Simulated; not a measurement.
The calculation used an electronic-structure code, DFT PBE, scalar-relativistic, plane waves, PAW. All cells share a 420 eV cutoff and Γ-centred k meshes spaced about 0.3 Å⁻¹ or finer (0.25 for metals, 2π included). These runs have no spin polarisation.

All energies are static (0 K, no zero-point motion).

Two forms of NiGe were relaxed alike.

A.

```
Ni Ge
1.0
     3.56507    0.00000    0.00000
    -1.78253    3.08744    0.00000
     0.00000    0.00000    2.64539
Ni Ge
1 1
Direct
  0.00000 0.00000 0.50000
  0.66667 0.33333 0.00000
```

B.

```
Ni Ge
1.0
     2.97693    0.00000    0.00000
     0.00000    2.97693    0.00000
     0.00000    0.00000    2.97693
Ni Ge
1 1
Direct
  0.00000 0.00000 0.00000
  0.50000 0.50000 0.50000
```

Question: Which is lower in energy, and by how much?

Answer: A is lower, by 90 meV/atom. A has the tungsten carbide type, space group P-6m2 (No. 187), 14.6 Å³/atom and no gap on its mesh; B has the caesium chloride type, space group Pm-3m (No. 221), 13.2 Å³/atom and no gap. Counting Ge atoms around Ni (those within 1.25 times the shortest such distance or 1.15 times the sum of covalent radii), A has Ni 6 and B has Ni 8. The lower one is the more open, so pressure narrows the difference. In A, Ni has 6 Ge at 2.45 Å and 2 Ni at 2.65 Å; around Ge lie 6 Ni at 2.45 Å and 2 Ge at 2.65 Å. In B, around Ni lie 8 Ge at 2.58 Å and 6 Ni at 2.98 Å; Ge is surrounded by 8 Ni at 2.58 Å and 6 Ge at 2.98 Å. Both come from trial cells of a structure search, whose lowest cell (nickel arsenide type, P6_3/mmc, 14.2 Å³/atom) lies 129 meV/atom below the lower of the two. The part of the Crystallography Open Database at hand lists NiGe in space group No. 62, which no cell shown has.

Trial moments fell under 0.15 μB along the way in P-6m2 and Pm-3m; another start might hold them. Cells relaxed within their symmetry can be saddle points. Some candidate types were left out of the draw beforehand, so a known form may be missing.

Timing: 5 of the runs behind this (PBE cell relaxation; inputs of 2 to 4 atoms) took 41 to 69 s of wall time each (median 53 s), on one thread of Arm Neoverse V1. Launch command: `dft run input.yaml --threads 1 --pin off --max-ram 2560MiB --backend cpu --events-out ev --progress --plain --runs-dir out`. The hosts were shared, and the program was a development build.
